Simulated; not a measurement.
## Structure search for Be₃CdTe₄

Level of theory: DFT PBE, scalar-relativistic, plane waves, PAW. All cells share a 420 eV cutoff and Γ-centred k meshes spaced at most about 0.3 Å⁻¹ (2π included). No spin polarisation.

Formation energies are uncorrected and refer to the elements' standard structures at the same level.

All energies are static (0 K, no zero-point motion). Only the structures computed here compete, so a lower one can exist. Spin–orbit coupling, which can matter for Te, is left out. Kohn–Sham gaps at this level usually fall short of measured ones. The missing spin–orbit coupling can work the other way here. The reference form of Te is held partly by dispersion forces, which this level lacks.

Invented guesses were relaxed alike, and ends that match in structure were merged. ΔE counts from the first row. Coordination counts Te atoms around Be and Cd (those within 1.25 times the shortest such distance or 1.15 times the sum of covalent radii).

```tsv
#	reached from	type and space group	atoms	Å³/atom	coordination	ΔE (meV/atom)	gap on mesh (eV)
1	a cell proposed by chemical analogy	Pmn2_1 (No. 31)	16	25.6	Be 4, Cd 4	0	1.80
2	Cu3SbS4 type (I-42m)	I-42m (No. 121)	8	25.6	Be 4, Cd 4	8	2.06
3	a cell proposed by chemical analogy	P-4m2 (No. 115)	8	25.7	Be 4, Cd 4	10	1.80
4	Al3GaN4 type (Pm)	Pm (No. 6)	8	25.8	Be 4, Cd 4	31	1.57
5	Zn3CdSe4 type (P-43m)	P-43m (No. 215)	8	25.8	Be 4, Cd 4	33	1.88
6	a cell proposed by chemical analogy	R3m (No. 160)	8	25.7	Be 4, Cd 4	38	1.31
```

The lowest: Space group Pmn2_1 (No. 31), orthorhombic, a = 8.322 Å, b = 7.179 Å, c = 6.846 Å. Around Be on a site of symmetry 1 lie 4 Te at 2.45–2.51 Å; around Be on a site of symmetry m lie 4 Te at 2.44–2.48 Å; Cd is surrounded by 4 Te at 2.81–2.82 Å; Te on a site of symmetry m is surrounded by 3 Be at 2.48–2.51 Å and 1 Cd at 2.81 Å; Te on a second site of symmetry m is surrounded by 3 Be at 2.48 Å and 1 Cd at 2.82 Å; 1 more site not described. Its energy over the elements is −0.352 eV/atom. Whether it is stable depends on the other phases of the system, which aren't compared here. An observed structure of this formula, if there is one, may be missing.

```cif
data_structure
_symmetry_space_group_name_H-M 'Pmn2_1'
_symmetry_Int_Tables_number 31
_cell_length_a 8.3216
_cell_length_b 7.1795
_cell_length_c 6.8458
_cell_angle_alpha 90.000
_cell_angle_beta 90.000
_cell_angle_gamma 90.000
_cell_volume 409.00
loop_
_atom_site_label
_atom_site_type_symbol
_atom_site_symmetry_multiplicity
_atom_site_Wyckoff_symbol
_atom_site_fract_x
_atom_site_fract_y
_atom_site_fract_z
_atom_site_occupancy
Be1 Be 4 b 0.75108 0.66261 0.49928 1
Be2 Be 2 a 0.50000 0.82032 0.99965 1
Cd1 Cd 2 a 0.00000 0.83715 0.00515 1
Te1 Te 2 a 0.00000 0.84340 0.41587 1
Te2 Te 2 a 0.50000 0.79440 0.36048 1
Te3 Te 4 b 0.72719 0.65148 0.86014 1
```

The second: Space group I-42m (No. 121), tetragonal, a = 5.919 Å, c = 11.707 Å. Be on a site of symmetry -42m has 4 Te at 2.46 Å; around Be on a site of symmetry -4 lie 4 Te at 2.50 Å; around Cd lie 4 Te at 2.79 Å; Te has 3 Be at 2.46–2.50 Å and 1 Cd at 2.79 Å. Counting Te atoms around Be and Cd, the first and the second both have Be 4, Cd 4. Cells relaxed within their symmetry can be saddle points. Some types were kept out of the candidates beforehand, so the set may lack a known form.
